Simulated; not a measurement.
Computed with DFT PBE, scalar-relativistic, plane waves, PAW. Cutoff 420 eV, Γ-centred meshes of about 0.25 Å⁻¹ or finer for metals and 0.3 Å⁻¹ for insulators (2π included), Gaussian smearing. No spin polarisation.

Relaxed structures of GeAs2, with energies over the first row. Coordination counts As atoms around Ge (those within 1.25 times the shortest such distance or 1.15 times the sum of covalent radii).

```
#               form             sites  V (Å³/atom)  coordination  ΔE (meV/atom)
1            P-42_1m      Ge 2a; As 4e         26.0          Ge 4              0
2               Ibam      Ge 4a; As 8j         24.2          Ge 4             95
3  pyrite type, Pa-3      Ge 4a; As 8c         21.5          Ge 6            135
4               Cmcm  Ge 4c; As 4c, 4c         20.1          Ge 6            150
5               Cmmm      Ge 2d; As 4j         20.2          Ge 4            172
```

A further structure, relaxed alike:

```
CELL_PARAMETERS angstrom
3.77720 0.00000 0.00000
-1.88860 3.27115 0.00000
0.00000 0.00000 12.56939
ATOMIC_POSITIONS crystal
Ge 0.00000 0.00000 0.09862
Ge 0.00000 0.00000 0.90138
As 0.33333 0.66667 0.19031
As 0.66667 0.33333 0.80970
As 0.33333 0.66667 0.55328
As 0.66667 0.33333 0.44672
```

Task: Place it among the others.

Result: It falls between rows 1 and 2, 36 meV/atom above row 1, with space group P-3m1 (No. 164) and 25.9 Å³/atom. Counting As atoms around Ge, this cell has Ge 3 and row 1 has Ge 4. This cell holds Ge–Ge pairs (shortest 2.48 Å) and As–As nets (shortest 2.56 Å); row 1 holds As–As pairs (shortest 2.48 Å). Around Ge lie 3 As at 2.47 Å and 1 Ge at 2.48 Å; As on its first site has 3 Ge at 2.47 Å; around As on its second site lie 3 As at 2.56 Å.

For metals, differences of a few meV/atom aren't resolved. Weakly bound directions are ill-defined at this level, which has no dispersion term (P-42_1m, P-3m1, Ibam), and this can change margins and order among such cells. With atoms moved at random, row 1 came back. Row 2, row 3, row 4, row 5 and the further cell had no clear such test and can be saddle points.

Wall times, where recorded: PBE cell relaxation (6 runs, 3 to 12 atoms), 1.9 to 4.1 min each on one thread; PBE phonon run, 5.3 min on 3 threads. They ran on Intel Xeon at 2.7 GHz. Launch command of the longest: `dft run input.yaml --threads 3 --pin off --max-ram 7680MiB --backend cpu --events-out ev --progress --plain --runs-dir out`. The times give a sense of scale, and aren't a controlled comparison. The hosts were shared, and the program was a development build.
